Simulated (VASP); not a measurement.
**CsH in VASP: one cell, several levels of theory**

Aim: gap, levels, forces and stress of rocksalt CsH, under +2.9 % shear in the xy plane at fixed geometry. Runs: PBE, r2SCAN.

The runs shown are made with VASP 6.6.1. PAW datasets, plane waves. Computed at 0 K without zero-point motion; spin polarisation is off.

### Step 1. The structure to begin with

The cell comes from an earlier relaxation with r2SCAN in another program, then strained, with the atoms relaxed again.

The symmetry is Immm (No. 71, orthorhombic); a = 4.446 Å, b = 4.575 Å, c = 6.379 Å in the conventional setting, 32.43 Å³ an atom. Near Cs stand 6 H at 3.19 Å; near H stand 6 Cs at 3.19 Å.

Coordinates:

```cif
data_structure
_symmetry_space_group_name_H-M 'P 1'
_symmetry_Int_Tables_number 1
_cell_length_a 4.5105
_cell_length_b 4.5105
_cell_length_c 4.5750
_cell_angle_alpha 59.526
_cell_angle_beta 59.526
_cell_angle_gamma 59.050
_cell_volume 64.87
loop_
_atom_site_label
_atom_site_type_symbol
_atom_site_fract_x
_atom_site_fract_y
_atom_site_fract_z
_atom_site_occupancy
Cs1 Cs 0.00000 0.00000 0.00000 1
H1 H 0.50000 0.50000 0.50000 1
```

### Step 2. PBE

Contents of INCAR:

```
ENCUT = 520.000000
SIGMA = 0.020000
EDIFF = 1.00e-07
GGA = PE
PREC = Accurate
IBRION = -1
ISIF = 2
ISMEAR = -1
NBANDS = 12
NELM = 120
NSW = 0
LASPH = .TRUE.
LCHARG = .TRUE.
LELF = .TRUE.
LWAVE = .FALSE.
LREAL = .FALSE.
```

Contents of KPOINTS:

```
KPOINTS created by Atomic Simulation Environment
0
Gamma
8 8 8
0 0 0
```

Contents of KPOINTS_OPT:

```
special points
8
Reciprocal
0.0000000000 0.0000000000 0.0000000000 1
0.5000000000 0.0000000000 0.5000000000 1
0.6250000000 0.2500000000 0.6250000000 1
0.3750000000 0.3750000000 0.7500000000 1
0.5000000000 0.5000000000 0.5000000000 1
0.5000000000 0.2500000000 0.7500000000 1
0.0000000000 0.5000000000 0.0000000000 1
0.0000000000 0.0000000000 0.5000000000 1
```

Contents of POSCAR:

```
Cs H
 1.0000000000000000
     0.0457659737000000    3.1892664583000001    3.1892664583000001
     3.1892664583000001    0.0457659737000000    3.1892664583000001
     3.2350324320000001    3.2350324320000001    0.0000000000000000
 Cs  H
   1   1
Cartesian
  0.0000000000000000  0.0000000000000000  0.0000000000000000
  3.2350324320000001  3.2350324320000001  3.1892664583000001
```

Potentials: the recommended PBE PAW datasets, 10 valence electrons in the neutral cell.

Run with:

```bash
$ mpirun -np 1 vasp_std
```

### Step 3. Single point with r2SCAN

Contents of INCAR:

```
ENCUT = 520.000000
SIGMA = 0.010000
EDIFF = 1.00e-07
ALGO = Normal
METAGGA = R2SCAN
PREC = Accurate
IBRION = -1
ISIF = 2
ISMEAR = 0
NBANDS = 12
NELM = 120
NSW = 0
LASPH = .TRUE.
LCHARG = .FALSE.
LWAVE = .FALSE.
LREAL = .FALSE.
```

KPOINTS is that of step 2.

KPOINTS_OPT is that of step 2.

POSCAR is that of step 2.

What does the calculation give? Wanted: for each run, gap; pressure.

As calculated:

```
 level  gap (eV)  pressure (GPa)
   PBE      2.30            0.27
r2SCAN      2.66            0.02
```

In words: The gap spans 2.30 eV (PBE) to 2.66 eV (r2SCAN). Spin-orbit coupling is left out, though the cell holds Cs (Z = 55).

Wall times with 2 atoms in the input: PBE single point, 30 s; r2SCAN single point, 2 min. They ran on one MPI rank of Intel Xeon 6975P-C. Each time covers all that its run computed. The hosts were shared, so the times are rough.
